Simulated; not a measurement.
# Ca on Pt(111): change of the work function

How does one ordered layer of Ca (hcp site) change the work function of Pt(111), and what dipole does each adsorbate carry?

Method: plane-wave DFT, PBE, built-in PAW, in the first sound run; inputs show where later runs differ.

## 1. Set-up

The cell holds 4 atoms: 4 Pt. Cell: a = 2.772 Å, b = 2.772 Å, c = 24.790 Å, α = 90.0°, β = 90.0°, γ = 60.0°. Vacuum lies along c.

## 2. The clean slab

The bare slab comes first, as the zero from which every change is counted. The two lowest layers are held at bulk places and the upper ones relax. The dipole correction removes the false field that a one-sided slab makes across the periodic vacuum, so each face gets a flat vacuum level of its own.

File input.yaml:

```yaml
crystal:
  lattice:
    - [2.7718585823, 0.0, 0.0]
    - [1.3859292911, 2.4004999479, 0.0]
    - [0.0, 0.0, 24.7896391657]
  atoms:
    - { symbol: Pt, position: [0.0, 0.0, 0.3630549013] }
    - { symbol: Pt, position: [0.3333333333, 0.3333333333, 0.4543516338] }
    - { symbol: Pt, position: [0.6666666667, 0.6666666667, 0.5456483662] }
    - { symbol: Pt, position: [0.0, 0.0, 0.6369450987] }
kpoints:
  mp_grid: { grid: [12, 12, 1] }
hamiltonian:
  xc: pbe
scf:
  occupations: { method: fermi_dirac, width: 0.1 }
  convergence: { dr2_threshold: 1.0e-08 }
efield:
  axis: 3
  dipole_correction: true
  ramp_position: 0.97
  ramp_width: 0.06
relax:
  f_tol: 0.02
  max_steps: 60
  constraints: [{ sites: [0, 1] }]
output:
  write_potential: true
  write_density: true
  volumetric_format: npy
```

Launch:

```
dft run input.yaml --threads 4 --pin off --max-ram 6144MiB --backend cpu --events-out ev --progress --plain --runs-dir out
```

Numbers of over 12 decimals in the logs are rounded to 6 here.

Output:

```text
Engine: dft, aarch64-unknown-linux-gnu
Pseudopotentials: kind: paw
Pseudopotential: Pt, paw, valence charge 18, recommended cutoff 420 eV (normal), Pt.paw
Functional definition: PBE
  parameter kappa = 0.804
  parameter beta = 0.066725
  exchange = pbe_x(kappa = kappa, mu = beta*pi^2/3)
  correlation = pbe_c(beta = beta)
Crystal: 4 atoms, lattice volume = 164.946 Å³
Basis set: ecut = 420 eV, 3263 PW (Γ), exchange–correlation on 40×40×360 points (8 copies of the dense FFT grid, shifted against one another)
Bands: 44, of which v1, the nominal top of the filled ones, is band 36 counted from 1 (35 counted from 0)
Symmetry: 6 space group operations
k-points: 19 of 144 (time reversal used)
Non-local potential: Pt, projectors of the file, l = 0: 3, l = 1: 2, l = 2: 2, l = 3: 1
PAW form: soft (Blöchl's): semilocal exchange-correlation on the pseudo side does not see the compensation charge
PAW one-centre angular grid: Pt, 590 points (default); XC on 64 Gauss nodes
Initial density: superposition of atomic densities (neutral atoms: chi_scale 0, normalization atom), corrected by the library's trained network
Initial wavefunctions: pseudopotential atomic-orbital guess
Functional: x = pbe(κ = 0.804, μ = 0.219515), c = pbe(β = 0.066725)
SCF iter   1: F=—  HF=-50090.991717 eV  |F-HF|=—  |Δ(HF+E_count)|=         —  Δρ=5.75e-3  dr2=3.09e-1  ethr=1.77e-3  p=-0.000 e·Å  D=-7.16e-15 V/Å  ΔV_dip=0.00 eV  dr2_dipole=3.81e-7  V_vac-E_F(+/−)=5.23/5.23 eV  ⟨swp⟩=8.8  Hψ=3876  notcnv=0  defer=3
efield: sawtooth ramp at fractional position 0.9700 (set: `efield.ramp_position`, or a place that a band, a saddle search or an elastic batch's reference lends), width 0.0600; the density the first Hamiltonian is built on has a dipole p = -0.000 e·Å; the dipole correction subtracts the counter field D = -7.16e-15 V/Å, which shifts the + side's vacuum level by +0.00 eV against the − side's; the planar-averaged density in the ramp window peaks in size at 7.4e-6 e/Å³
preconditioner: auto → LDOS  [metal: Δε(μ)=0.021 eV  Ē_g=7.789 eV  σ=0.100 eV  W_gap=0.05  n_scr=18 (ndim 8)  ℏωp=18.3 eV  f_vac=0.582  D(μ)=6.47/eV (n_scr^D=38)  β→1.0]
SCF iter   2: F=—  HF=-50090.990102 eV  |F-HF|=—  |Δ(HF+E_count)|=   1.61e-3  Δρ=3.29e-3  dr2=3.42e-2  ethr=4.29e-4  p=-0.000 e·Å  D=-9.35e-6 V/Å  ΔV_dip=0.00 eV  dr2_dipole=9.91e-8  V_vac-E_F(+/−)=5.71/5.71 eV  ⟨swp⟩=2.5  Hψ=1067  notcnv=0  defer=17
SCF iter   3: F=—  HF=-50090.987444 eV  |F-HF|=—  |Δ(HF+E_count)|=   2.66e-3  Δρ=1.41e-3  dr2=2.98e-2  ethr=4.75e-5  p=0.000 e·Å  D=7.75e-6 V/Å  ΔV_dip=-0.00 eV  dr2_dipole=2.74e-8  V_vac-E_F(+/−)=5.60/5.60 eV  ⟨swp⟩=2.6  Hψ=1528  notcnv=0  defer=17
SCF iter   4: F=—  HF=-50090.985222 eV  |F-HF|=—  |Δ(HF+E_count)|=   2.22e-3  Δρ=6.04e-4  dr2=1.66e-3  ethr=4.14e-5  p=-0.000 e·Å  D=-5.42e-7 V/Å  ΔV_dip=0.00 eV  dr2_dipole=9.16e-11  V_vac-E_F(+/−)=5.69/5.69 eV  ⟨swp⟩=2.1  Hψ=1183  notcnv=0  defer=17
SCF iter   5: F=—  HF=-50090.985125 eV  |F-HF|=—  |Δ(HF+E_count)|=   9.70e-5  Δρ=2.71e-4  dr2=8.45e-5  ethr=2.30e-6  p=-0.000 e·Å  D=-3.90e-7 V/Å  ΔV_dip=0.00 eV  dr2_dipole=9.10e-10  V_vac-E_F(+/−)=5.68/5.68 eV  ⟨swp⟩=2.7  Hψ=1289  notcnv=0  defer=17
SCF iter   6: F=—  HF=-50090.985171 eV  |F-HF|=—  |Δ(HF+E_count)|=   4.56e-5  Δρ=4.16e-5  dr2=6.87e-6  ethr=1.17e-7  p=-0.000 e·Å  D=-3.58e-7 V/Å  ΔV_dip=0.00 eV  dr2_dipole=4.46e-10  V_vac-E_F(+/−)=5.66/5.66 eV  ⟨swp⟩=2.3  Hψ=1289  notcnv=0  defer=17
SCF iter   7: F=—  HF=-50090.985173 eV  |F-HF|=—  |Δ(HF+E_count)|=   1.85e-6  Δρ=1.19e-5  dr2=1.38e-7  ethr=9.54e-9  p=-0.000 e·Å  D=-5.42e-8 V/Å  ΔV_dip=0.00 eV  dr2_dipole=9.52e-11  V_vac-E_F(+/−)=5.66/5.66 eV  ⟨swp⟩=2.1  Hψ=1237  notcnv=0  defer=15
SCF iter   8: F=-50090.985173 eV  HF=-50090.985173 eV  |F-HF|=5.49e-8  |Δ(HF+E_count)|=   2.85e-7  Δρ=3.95e-6  dr2=8.81e-9  ethr=1.39e-11  p=-0.000 e·Å  D=-3.69e-9 V/Å  ΔV_dip=0.00 eV  dr2_dipole=1.60e-11  V_vac-E_F(+/−)=5.66/5.66 eV  ⟨swp⟩=8.6  Hψ=6861  notcnv=0
SCF 1 converged in 8 iterations: F = -50090.985173 eV  dr2 = 8.81e-9
  greatest PAW one-centre occupation: 1.000 electrons in one spin orbital (limit 2), on the Pt atom at site 2 (counted from 0), in its partial waves of l = 0
relax step   1: F+E_penalty+E_count = -50090.98517332 eV  Δ(F+E_penalty+E_count) = +0.000e0 eV  max|allowed force component| = 4.882e-1 eV/Å  Δτ_max = 0.0000 Å  (8 SCF iters, accepted)
Initial density: handed on by an earlier stage of this run
Initial wavefunctions: those handed on with the density
iter 1 solved again at ethr=6.41e-4 eV; its pass at ethr=3.10e-3 eV (dr2=4.62e-1 eV) is discarded
SCF iter   1: F=—  HF=-50091.029097 eV  |F-HF|=—  |Δ(HF+E_count)|=         —  Δρ=1.16e-2  dr2=4.80e-1  ethr=6.41e-4  p=0.000 e·Å  D=2.66e-7 V/Å  ΔV_dip=-0.00 eV  dr2_dipole=1.45e-1  V_vac-E_F(+/−)=5.71/5.71 eV  ⟨swp⟩=1.3  Hψ=3370  notcnv=0  defer=8
efield: sawtooth ramp at fractional position 0.9700 (set: `efield.ramp_position`, or a place that a band, a saddle search or an elastic batch's reference lends), width 0.0600; the density the first Hamiltonian is built on has a dipole p = 0.000 e·Å; the dipole correction subtracts the counter field D = 2.66e-7 V/Å, which shifts the + side's vacuum level by -0.00 eV against the − side's; the planar-averaged density in the ramp window peaks in size at 3.0e-6 e/Å³
preconditioner: auto → LDOS  [metal: Δε(μ)=0.019 eV  Ē_g=7.721 eV  σ=0.100 eV  W_gap=0.05  n_scr=18 (ndim 8)  ℏωp=18.3 eV  f_vac=0.575  D(μ)=6.64/eV (n_scr^D=50)  β→1.0]
SCF iter   2: F=—  HF=-50091.023852 eV  |F-HF|=—  |Δ(HF+E_count)|=   5.24e-3  Δρ=5.67e-3  dr2=1.45e-1  ethr=6.41e-4  p=0.004 e·Å  D=4.87e-3 V/Å  ΔV_dip=-0.12 eV  dr2_dipole=2.41e-2  V_vac-E_F(+/−)=5.55/5.67 eV  ⟨swp⟩=2.2  Hψ=1413  notcnv=0  defer=8
SCF iter   3: F=—  HF=-50091.004026 eV  |F-HF|=—  |Δ(HF+E_count)|=   1.98e-2  Δρ=2.86e-3  dr2=4.20e-2  ethr=2.02e-4  p=-0.007 e·Å  D=-7.20e-3 V/Å  ΔV_dip=0.18 eV  dr2_dipole=8.42e-5  V_vac-E_F(+/−)=5.86/5.68 eV  ⟨swp⟩=2.5  Hψ=1442  notcnv=0  defer=8
SCF iter   4: F=—  HF=-50090.997103 eV  |F-HF|=—  |Δ(HF+E_count)|=   6.92e-3  Δρ=9.64e-4  dr2=2.01e-3  ethr=5.84e-5  p=-0.003 e·Å  D=-3.38e-3 V/Å  ΔV_dip=0.08 eV  dr2_dipole=4.64e-5  V_vac-E_F(+/−)=5.76/5.68 eV  ⟨swp⟩=2.2  Hψ=1278  notcnv=0  defer=9
SCF iter   5: F=—  HF=-50090.996566 eV  |F-HF|=—  |Δ(HF+E_count)|=   5.37e-4  Δρ=2.91e-4  dr2=3.62e-4  ethr=2.79e-6  p=-0.003 e·Å  D=-2.80e-3 V/Å  ΔV_dip=0.07 eV  dr2_dipole=2.93e-5  V_vac-E_F(+/−)=5.74/5.68 eV  ⟨swp⟩=2.4  Hψ=1502  notcnv=0  defer=14
[...]
SCF iter   5: F=—  HF=-50091.007567 eV  |F-HF|=—  |Δ(HF+E_count)|=   1.08e-4  Δρ=1.80e-4  dr2=2.14e-4  ethr=1.16e-6  p=-0.001 e·Å  D=-7.97e-4 V/Å  ΔV_dip=0.02 eV  dr2_dipole=3.83e-6  V_vac-E_F(+/−)=5.69/5.67 eV  ⟨swp⟩=3.1  Hψ=1402  notcnv=0  defer=18
SCF iter   6: F=—  HF=-50091.007565 eV  |F-HF|=—  |Δ(HF+E_count)|=   1.81e-6  Δρ=9.20e-5  dr2=5.87e-5  ethr=2.97e-7  p=-0.001 e·Å  D=-1.00e-3 V/Å  ΔV_dip=0.02 eV  dr2_dipole=6.27e-8  V_vac-E_F(+/−)=5.70/5.67 eV  ⟨swp⟩=1.1  Hψ=836  notcnv=0  defer=18
SCF iter   7: F=—  HF=-50091.007553 eV  |F-HF|=—  |Δ(HF+E_count)|=   1.18e-5  Δρ=3.49e-5  dr2=1.06e-5  ethr=8.15e-8  p=-0.001 e·Å  D=-1.10e-3 V/Å  ΔV_dip=0.03 eV  dr2_dipole=8.90e-8  V_vac-E_F(+/−)=5.70/5.67 eV  ⟨swp⟩=1.2  Hψ=849  notcnv=0  defer=18
SCF iter   8: F=—  HF=-50091.007547 eV  |F-HF|=—  |Δ(HF+E_count)|=   6.41e-6  Δρ=1.21e-5  dr2=9.31e-7  ethr=1.47e-8  p=-0.001 e·Å  D=-1.07e-3 V/Å  ΔV_dip=0.03 eV  dr2_dipole=4.31e-9  V_vac-E_F(+/−)=5.70/5.67 eV  ⟨swp⟩=1.3  Hψ=862  notcnv=0  defer=18
SCF iter   9: F=—  HF=-50091.007565 eV  |F-HF|=—  |Δ(HF+E_count)|=   1.86e-5  Δρ=4.45e-6  dr2=4.79e-8  ethr=1.29e-9  p=-0.001 e·Å  D=-1.05e-3 V/Å  ΔV_dip=0.03 eV  dr2_dipole=1.77e-11  V_vac-E_F(+/−)=5.70/5.67 eV  ⟨swp⟩=2.0  Hψ=1206  notcnv=0  defer=17
SCF iter  10: F=-50091.007565 eV  HF=-50091.007565 eV  |F-HF|=8.49e-9  |Δ(HF+E_count)|=   3.09e-8  Δρ=1.25e-6  dr2=6.34e-9  ethr=1.39e-11  p=-0.001 e·Å  D=-1.05e-3 V/Å  ΔV_dip=0.03 eV  dr2_dipole=6.37e-10  V_vac-E_F(+/−)=5.70/5.67 eV  ⟨swp⟩=10.8  Hψ=6133  notcnv=0
SCF 3 converged in 10 iterations: F = -50091.007565 eV  dr2 = 6.34e-9
relax step   3: F+E_penalty+E_count = -50091.00756550 eV  Δ(F+E_penalty+E_count) = -1.103e-2 eV  max|allowed force component| = 7.115e-2 eV/Å  Δτ_max = 0.0918 Å  (10 SCF iters, accepted)
SCF iter   1: F=—  HF=-50091.008192 eV  |F-HF|=—  |Δ(HF+E_count)|=         —  Δρ=8.74e-4  dr2=5.06e-3  ethr=8.17e-5  p=-0.001 e·Å  D=-1.05e-3 V/Å  ΔV_dip=0.03 eV  dr2_dipole=1.69e-3  V_vac-E_F(+/−)=5.70/5.68 eV  ⟨swp⟩=2.1  Hψ=1462  notcnv=0  defer=18
efield: sawtooth ramp at fractional position 0.9700 (set: `efield.ramp_position`, or a place that a band, a saddle search or an elastic batch's reference lends), width 0.0600; the density the first Hamiltonian is built on has a dipole p = -0.001 e·Å; the dipole correction subtracts the counter field D = -1.05e-3 V/Å, which shifts the + side's vacuum level by +0.03 eV against the − side's; the planar-averaged density in the ramp window peaks in size at 2.0e-6 e/Å³
preconditioner: auto → LDOS  [metal: Δε(μ)=0.023 eV  Ē_g=7.759 eV  σ=0.100 eV  W_gap=0.06  n_scr=18 (ndim 8)  ℏωp=18.3 eV  f_vac=0.578  D(μ)=6.69/eV (n_scr^D=50)  β→1.0]
SCF iter   2: F=—  HF=-50091.008116 eV  |F-HF|=—  |Δ(HF+E_count)|=   7.63e-5  Δρ=3.88e-4  dr2=1.13e-3  ethr=7.03e-6  p=-0.001 e·Å  D=-6.34e-4 V/Å  ΔV_dip=0.02 eV  dr2_dipole=3.13e-4  V_vac-E_F(+/−)=5.69/5.67 eV  ⟨swp⟩=2.1  Hψ=1263  notcnv=0  defer=18
SCF iter   3: F=—  HF=-50091.008027 eV  |F-HF|=—  |Δ(HF+E_count)|=   8.81e-5  Δρ=2.54e-4  dr2=3.19e-4  ethr=1.57e-6  p=-0.002 e·Å  D=-1.78e-3 V/Å  ΔV_dip=0.04 eV  dr2_dipole=1.14e-6  V_vac-E_F(+/−)=5.72/5.67 eV  ⟨swp⟩=2.1  Hψ=1334  notcnv=0  defer=18
SCF iter   4: F=—  HF=-50091.007979 eV  |F-HF|=—  |Δ(HF+E_count)|=   4.87e-5  Δρ=5.52e-5  dr2=1.73e-5  ethr=4.43e-7  p=-0.001 e·Å  D=-1.25e-3 V/Å  ΔV_dip=0.03 eV  dr2_dipole=8.32e-7  V_vac-E_F(+/−)=5.70/5.67 eV  ⟨swp⟩=2.6  Hψ=1384  notcnv=0  defer=18
SCF iter   5: F=—  HF=-50091.007980 eV  |F-HF|=—  |Δ(HF+E_count)|=   1.25e-6  Δρ=2.60e-5  dr2=4.55e-6  ethr=2.40e-8  p=-0.001 e·Å  D=-1.28e-3 V/Å  ΔV_dip=0.03 eV  dr2_dipole=1.21e-7  V_vac-E_F(+/−)=5.70/5.67 eV  ⟨swp⟩=2.7  Hψ=1356  notcnv=0  defer=18
SCF iter   6: F=—  HF=-50091.007983 eV  |F-HF|=—  |Δ(HF+E_count)|=   2.75e-6  Δρ=1.36e-5  dr2=1.32e-6  ethr=6.32e-9  p=-0.001 e·Å  D=-1.27e-3 V/Å  ΔV_dip=0.03 eV  dr2_dipole=2.79e-9  V_vac-E_F(+/−)=5.70/5.67 eV  ⟨swp⟩=1.2  Hψ=826  notcnv=0  defer=18
SCF iter   7: F=—  HF=-50091.007983 eV  |F-HF|=—  |Δ(HF+E_count)|=   1.03e-7  Δρ=5.23e-6  dr2=2.30e-7  ethr=1.84e-9  p=-0.001 e·Å  D=-1.26e-3 V/Å  ΔV_dip=0.03 eV  dr2_dipole=3.75e-9  V_vac-E_F(+/−)=5.70/5.67 eV  ⟨swp⟩=1.2  Hψ=830  notcnv=0  defer=18
SCF iter   8: F=—  HF=-50091.007983 eV  |F-HF|=—  |Δ(HF+E_count)|=   2.13e-8  Δρ=1.98e-6  dr2=1.77e-8  ethr=3.19e-10  p=-0.001 e·Å  D=-1.27e-3 V/Å  ΔV_dip=0.03 eV  dr2_dipole=2.49e-10  V_vac-E_F(+/−)=5.70/5.67 eV  ⟨swp⟩=1.3  Hψ=909  notcnv=0  defer=18
SCF iter   9: F=-50091.007983 eV  HF=-50091.007983 eV  |F-HF|=3.28e-9  |Δ(HF+E_count)|=   1.65e-8  Δρ=5.76e-7  dr2=7.83e-10  ethr=1.39e-11  p=-0.001 e·Å  D=-1.27e-3 V/Å  ΔV_dip=0.03 eV  dr2_dipole=4.15e-12  V_vac-E_F(+/−)=5.70/5.67 eV  ⟨swp⟩=9.9  Hψ=5738  notcnv=0
SCF 4 converged in 9 iterations: F = -50091.007983 eV  dr2 = 7.83e-10
relax step   4: F+E_penalty+E_count = -50091.00798290 eV  Δ(F+E_penalty+E_count) = -4.174e-4 eV  max|allowed force component| = 3.487e-4 eV/Å  Δτ_max = 0.0131 Å  (9 SCF iters, accepted)
NSCF: frozen V_eff on 19 k-points
the band table was solved once a step of the walk had ended and its energy, with any forces and stress, was formed, with the checks that follow a solve (4584 applications of the Hamiltonian). They found nothing against the state; the energy, forces and stress were not computed again (output.eigenvalues in the input reference)
SCF converged after 9 iterations
Free energy (F): -50091.007983 eV
Harris-Foulkes:  -50091.007983 eV  (|F-HF|=3.28e-9)
Internal energy: -50090.790083 eV  (E = F + TS)
E sigma→0 (E₀):  -50090.899033 eV
Entropy (-TS):   -0.217900 eV (-54.475 meV/atom)
Fermi energy:    4.900471 eV
Dipole field:    D = -0.001269 V/Å  (p = -0.001156 e·Å, saw-weighted, corrected)
Work function:   Φ+ = 5.7030 eV   Φ− = 5.6716 eV
Levels:          The Fermi level and band energies are counted from a zero that moves with the ramp; work functions are not
--- Per-component energies (eV) ---
  E_band       = -1818.910560
  E_kinetic    = 2546.761399
  E_local      = -123966.042925  (includes V_loc(G=0)·N_el)
  E_nonlocal   = 800.189997
  E_hartree    = 60581.101335
  E_xc         = -1044.614578
  E_vxc        = -1207.827318  (∫ρ·V_xc dr)
  E_paw        = -37816.082999  (= ΣΔE_a)
  E_vpaw       = -1154.195293  (= ΣTr[D̂ρ^β])
  E_aug_tail   = 0.000812  (compensation charges beyond the density's cutoff)
  E_efield     = 0.000001  (sawtooth field / dipole correction)
  E_vefield    = 0.003642  (∫n·V_field dr)
  E_ewald      = 48807.896875
  E_smearing   = -0.217900  (= −TS)
  E_closure    = -0.000000  (closes the sum)
  Σ components = -50091.007983   (vs F -50091.007983, Δ=0.00e0)
--- Forces (eV/Å), atoms counted from 1 ---
  atom   1  Pt    -0.00000000    -0.00000000    -0.48014120
  atom   2  Pt     0.00000000    -0.00000000     0.47992532
  atom   3  Pt    -0.00000000    -0.00000000     0.00034872
  atom   4  Pt     0.00000000     0.00000000    -0.00014185
  max |Σ_I F_I| component: 9.01e-6 eV/Å
--- Band table (eV; the first three rows and the last of 19) ---
  k-point 0: bands = [... 32 lower, 3.3721, 3.7295, 3.7295, 4.4538, 4.4538, 4.4677, 4.8736, 4.8736, ... 4 higher]
  k-point 1: bands = [... 32 lower, 3.2564, 3.5694, 3.7370, 3.8498, 4.2372, 4.4477, 4.8839, 5.4119, ... 4 higher]
  k-point 2: bands = [... 32 lower, 3.0456, 3.1540, 3.4980, 3.7132, 4.4250, 4.6025, 4.9064, 6.3631, ... 4 higher]
  k-point 18: bands = [... 32 lower, 4.2535, 4.5924, 4.6084, 4.6216, 9.8513, 9.8824, 9.8903, 10.6257, ... 4 higher]
--- Relaxed structure (4 steps of the walk, 4 accepted, 0 SCFs on fresh bases) ---
  F+E_penalty+E_count = -50091.00798290 eV   max|allowed force component| = 3.487e-4 eV/Å
  atoms:
    - { symbol: Pt, position: [0.0, 0.0, 0.363055] }
    - { symbol: Pt, position: [0.333333, 0.333333, 0.454352] }
    - { symbol: Pt, position: [0.666667, 0.666667, 0.547405] }
    - { symbol: Pt, position: [1.786073762132227e-18, -8.930368810661091e-19, 0.641619] }
```

Wall time 28 s (4 threads of Arm Neoverse N1, shared host); peak memory 0.48 GiB; 1.8 min of CPU time.

Step by step:

| step | energy less that of the first step (eV) | largest force component (eV/Å) |
| --- | --- | --- |
| 1 | 0.0000 | 0.4882 |
| 2 | -0.0114 | 0.3306 |
| 3 | -0.0224 | 0.0711 |
| 4 | -0.0228 | 0.0003 |

The run keeps the 6 symmetry operations that it works with, so distortions that break them were not tested.

The atoms that moved most (Å):

| atom | dx | dy | dz | length |
| --- | --- | --- | --- | --- |
| Pt4 | 0.000 | 0.000 | 0.116 | 0.116 |
| Pt3 | 0.000 | 0.000 | 0.044 | 0.044 |

The relaxed structure:

```xyz
4
Lattice="2.7719 0.0000 0.0000 1.3859 2.4005 0.0000 0.0000 0.0000 24.7896" Properties=species:S:1:pos:R:3
Pt    0.0000    0.0000    9.0000
Pt    1.3859    0.8002   11.2632
Pt    2.7719    1.6003   13.5700
Pt    0.0000    0.0000   15.9055
```

This step gave:

| Property | Result |
| --- | --- |
| energy at zero smearing | -50090.8990 eV |
| work function, upper face | 5.703 eV |
| work function, lower face | 5.672 eV |
| dipole along the normal | -0.001156 e·Å |
| step between the vacuum levels | 0.03145 eV |

Running mean over 2.263 Å of the planar mean; the ramp of the sawtooth is left out. The electron's electrostatic potential energy less the Fermi level by z:

| z (Å) | electron's electrostatic potential energy less the Fermi level (eV) |
| --- | --- |
| 4 | 5.67 |
| 5 | 5.67 |
| 6 | 5.61 |
| 7 | 4.60 |
| 8 | -4.97 |
| 9 | -11.6 |
| 10 | -12.1 |
| 11 | -12.2 |
| 12 | -11.8 |
| 13 | -11.9 |
| 14 | -11.8 |
| 15 | -11.2 |
| 16 | -11.3 |
| 17 | -3.69 |
| 18 | 4.90 |
| 19 | 5.66 |
| 20 | 5.70 |
| 21 | 5.70 |

The relaxation took 4 steps and lowered the energy by 0.023 eV; the largest force on the free atoms ends at 3.5e-4 eV/Å.

The work function of the upper face is 5.70 eV.

(Part 1 of 5 ends here.)

[Logs are printed without paths, hosts, clocks, repeated set-up lines and the standing remarks that a program may print on its own settings, such as how far it seeks lower states.]

[Hosts, paths, dates, database ids (printed as entryN), source tags and the programs' standing remarks are cut or masked in the printed files.]

[Maps of the electrostatic potential energy from the program leave out the sawtooth potential of an applied field or a dipole correction, so their vacuum need not be flat; planar profiles and work functions include it.]
